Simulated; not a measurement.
# Zn started on an Al site and an Al vacancy, 9.83 Å apart on the ideal sites in zincblende AlAs, 63 atoms, charge −1

All numbers come from an electronic-structure code (PAW, plane waves, no spin–orbit coupling) at the single k point (¼, ¼, ¼) without its symmetry partners. The atoms were relaxed with PBEsol in a fixed cell; other functionals are single points on those atoms unless said otherwise. The valence top and gap of the host come from its small cell on a dense mesh, with the band extrema sought between the mesh points, lined up by the mean potential, PBEsol gap 1.34 eV, r²SCAN gap 1.81 eV. The charge correction uses an assumed dielectric constant of 10.1.

Cell: a = 11.348 Å, b = 11.348 Å, c = 11.348 Å, α = 90.00°, β = 90.00°, γ = 90.00°.

Nearest atoms after relaxation, from the placed atom (for vacancies from the middle of the vacant sites): As at 2.42 Å, As at 2.44 Å, As at 2.45 Å, As at 2.45 Å.

Chemical potentials μ are those of reference phases of the elements at zero temperature by the same functional (the usual solids, diamond for C, grey Sn, and the molecules H2, N2, O2, F2, Cl2, Br2 and S8).

```csv
functional,E(defect) − E(host) − Σ nμ + q·E_VBM (eV),monopole (eV),alignment (eV),formation energy at E_F = VBM (eV),moment (μB),"wall time, shared host"
PBEsol,5.16,0.18,-0.03,5.31,1.0,7 s on NVIDIA GB200 (relaxation)
r²SCAN,6.10,0.18,-0.02,6.26,1.0,7.9 s on NVIDIA GB200
```

(1) How does the monopole term follow by hand for this cubic cell?

r²SCAN one-electron levels near the gap (the ten most localised at most), from the host's valence top, not corrected for the charge's images:

```
level (eV)  spin  filling  atoms sharing it  element of the atom with most weight
     -0.11    up     1.00              31.2                                spread
      0.04    up     0.00              11.4                                    As
      0.09  down     0.00              16.0                                    As
      0.31  down     0.00               8.5                                    As
```

The charge may sit partly in a band of the host, at the cell's one k point and not at the band edge; then the formation energy is too high and the charge correction doesn't apply as it stands.

All elements are taken at their own reference at once; growth conditions shift these energies, within the limits that competing phases set.

One k point and a cell of this size can leave errors of several tenths of an eV in such numbers.

Answers

(1) q²·α·e²/(4πε₀)/(2εL) with the Madelung constant α = 2.837 and e²/4πε₀ = 14.40 eV·Å: 1 × 2.837 × 14.40 / (2 × 10.1 × 11.348) = 0.18 eV.
